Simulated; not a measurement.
Computed with DFT PBE, scalar-relativistic, plane waves, PAW. All cells share a 420 eV cutoff and Γ-centred k meshes spaced at most about 0.3 Å⁻¹ (2π included). No spin polarisation.

These are static total energies at zero pressure.

Problem. Order these relaxed structures of Be3Te2Se by energy, lowest first, with the energy over the lowest of them.
A.

Space group Cmc2_1 (No. 36). a = 11.640 Å, b = 6.711 Å, c = 6.395 Å, α = 90.00°, β = 90.00°, γ = 90.00°
```
atom  site  symmetry       x       y       z
  Be    8b         1  0.8434  0.6778  0.6135
  Be    4a       m.. 0.0000  0.1480  0.6394
  Te    8b         1  0.6641  0.8313  0.4957
  Se    4a       m.. 0.0000  0.8399  0.4973
```

B.

Space group P3m1 (No. 156). a = 3.899 Å, b = 3.899 Å, c = 9.536 Å, α = 90.00°, β = 90.00°, γ = 120.00°
```json
{"atom": "Be", "site": "1b", "symmetry": "3m.", "x": "0.3333", "y": "0.6667", "z": "0.5830"}
{"atom": "Be", "site": "1a", "symmetry": "3m.", "x": "0.0000", "y": "0.0000", "z": "0.2356"}
{"atom": "Be", "site": "1c", "symmetry": "3m.", "x": "0.6667", "y": "0.3333", "z": "0.9305"}
{"atom": "Te", "site": "1b", "symmetry": "3m.", "x": "0.3333", "y": "0.6667", "z": "0.3270"}
{"atom": "Te", "site": "1c", "symmetry": "3m.", "x": "0.6667", "y": "0.3333", "z": "0.6731"}
{"atom": "Se", "site": "1a", "symmetry": "3m.", "x": "0.0000", "y": "0.0000", "z": "0.0007"}
```

Solution. A (0 meV/atom), B (13 meV/atom). Counting Se or Te atoms around Be (for each partner element, those within 1.25 times its shortest distance or 1.15 times the sum of covalent radii, where it is the nearest in units of that sum or under 1.3): A has Be 4; B has Be 4. Both come from invented guesses.

Spin–orbit coupling, which can matter for Te, is left out. Cells relaxed within their symmetry can be saddle points. Some candidate types were left out of the draw beforehand, so a known form may be missing.
